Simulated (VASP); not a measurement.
AlP (zincblende): one PBE relaxation of cell and atoms in two programs

Start cell

```
Al P
1.0
     0.00000    2.57244    2.57244
     2.57244    0.00000    2.57244
     2.57244    2.57244    0.00000
Al P
1 1
Direct
  0.00000 0.00000 0.00000
  0.25000 0.25000 0.25000
```

Datasets and cutoffs are each program's own. VASP's cell holds 8 valence electrons and the unnamed code's 8.

Cutoffs: 600 eV in VASP, 420 eV in the unnamed code. k meshes: 8×8×8 and 8×8×8.

```json
{"": "relaxed cell vector lengths", "VASP": "3.893, 3.893, 3.893 Å", "unnamed code": "3.894, 3.894, 3.894 Å"}
{"": "relaxed cell volume", "VASP": "41.73 Å³", "unnamed code": "41.77 Å³"}
```

Cost: the PBE relaxation behind this (2 atoms in its input) took 11 s (wall time) on one MPI rank of Intel Xeon Platinum 8488C. The command was `mpirun -np 1 vasp_std`. The host was shared with other jobs.
